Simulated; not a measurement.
**Structures of Ga3C: which is lowest?**

Plane-wave DFT with scalar-relativistic PAW potentials, cutoff 420 eV, Γ-centred meshes chosen by cell and gap, Gaussian smearing with energies taken to zero width. Every cell was relaxed (cell and atoms) in a run of its own, within the symmetry of its start. Functional: PBE.

Relaxed structures (starts from databases or built by putting these elements on another compound's sites):
A. Pm-3m, 4 atoms in the computed cell, a = 4.378 Å; sites (symmetry × multiplicity) Ga 4/mm.m × 3, C m-3m × 1; start: built
B. R-3c, 8 atoms in the computed cell, a = 5.462 Å, c = 13.721 Å; sites (symmetry × multiplicity) Ga .2 × 18, C -3. × 6; start: built
C. Fm-3m, 4 atoms in the computed cell, a = 6.299 Å; sites (symmetry × multiplicity) Ga -43m × 8 + m-3m × 4, C m-3m × 4; start: built

Task: Rank them by energy. Could pressure change the order?

Result:
| structure | group | E − E(lowest) (meV/atom) | V (Å³/atom) | gap on mesh (eV) |
| --- | --- | --- | --- | --- |
| B | R-3c | 0.0 | 14.77 | 0.00 |
| A | Pm-3m | 421 | 20.98 | 0.00 |
| C | Fm-3m | 542 | 15.62 | 0.00 |

B is lowest, 421 meV/atom under A. The lowest is also the densest of these, so pressure wouldn't bring one of the others in at first order. Other structures may lie lower than all of these, and vibrations aren't counted.

Run times: 3 timed runs behind this (PBE cell relaxation; inputs of 4 to 8 atoms) needed 22 s to 4.2 min of wall time each, on one thread of Arm Neoverse V2 or Intel Xeon Platinum 8259CL (Skylake/Cascade Lake). Launch command: `dft run input.yaml --threads 1 --pin off --max-ram 2560MiB --backend cpu --events-out ev --progress --plain --runs-dir out`. The hosts were shared, so the times are rough. The program was a development build.
